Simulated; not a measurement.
The calculation used DFT PBE, scalar-relativistic, plane waves, PAW. Settings: cutoff 420 eV, Γ-centred meshes spaced at most about 0.3 Å⁻¹, and about 0.25 Å⁻¹ or finer for metals (2π included), Gaussian smearing. No spin polarisation.

Each guess is relaxed in cell and atoms at zero pressure, on a coarse mesh first where it starts far from rest and then on a converged one. The steps can't lower the symmetry of the start, but it can rise. Energies are static (0 K, no zero-point motion).

Two unrelaxed guesses for Nb2SiB2:

Guess 1.

```yaml
crystal:
  lattice:
    - [4.37783, 0.00000, 0.00000]
    - [0.00000, 4.37783, 0.00000]
    - [0.00000, 0.00000, 3.78238]
  atoms:
    - { symbol: Nb, position: [0.00000, 0.00000, 0.23543] }
    - { symbol: Nb, position: [0.00000, 0.00000, 0.76457] }
    - { symbol: Si, position: [0.50000, 0.50000, 0.50000] }
    - { symbol: B, position: [0.00000, 0.50000, 0.50000] }
    - { symbol: B, position: [0.50000, 0.00000, 0.50000] }
```

Guess 2.

```yaml
crystal:
  lattice:
    - [-1.81107, 1.81107, 4.54913]
    - [1.81107, -1.81107, 4.54913]
    - [1.81107, 1.81107, -4.54913]
  atoms:
    - { symbol: Nb, position: [0.38814, 0.38814, 0.00000] }
    - { symbol: Nb, position: [0.61186, 0.61186, 0.00000] }
    - { symbol: Si, position: [0.00000, 0.00000, 0.00000] }
    - { symbol: B, position: [0.75000, 0.25000, 0.50000] }
    - { symbol: B, position: [0.25000, 0.75000, 0.50000] }
```

Task: Do they relax into the same structure? If not, which is lower?

Result: No. Guess 2 ends lower, by 0.72 eV/atom. Guess 1: P4/mmm at 14.5 Å³/atom → P4/mmm at 16.8 Å³/atom; Guess 2: I4/mmm at 11.9 Å³/atom → I4/mmm at 12.5 Å³/atom. Counting B or Si atoms around Nb (for each partner element, those within 1.25 times its shortest distance or 1.15 times the sum of covalent radii, where it is the nearest in units of that sum or under 1.3; a plus sign parts groups by distance over the sum of covalent radii), the end of guess 1 has Nb 4+4 and the end of guess 2 has Nb 8. End of guess 1. Conventional cell: a = 3.893 Å, c = 5.548 Å. Around Nb lie 4 B at 2.33 Å, 1 Nb at 2.57 Å, 1 Nb at 2.98 Å and 4 Si at 3.04 Å; Si is surrounded by 4 B at 1.95 Å and 8 Nb at 3.04 Å; around B lie 2 Si at 1.95 Å and 4 Nb at 2.33 Å. End of guess 2. Conventional cell: a = 2.897 Å, c = 14.925 Å. Nb has 4 B at 2.39 Å, 4 Si at 2.75 Å and 4 Nb at 2.90 Å; Si is surrounded by 8 Nb at 2.75 Å and 4 Si at 2.90 Å; around B lie 4 B at 2.05 Å and 4 Nb at 2.39 Å.

Ends held by symmetry can be saddle points.
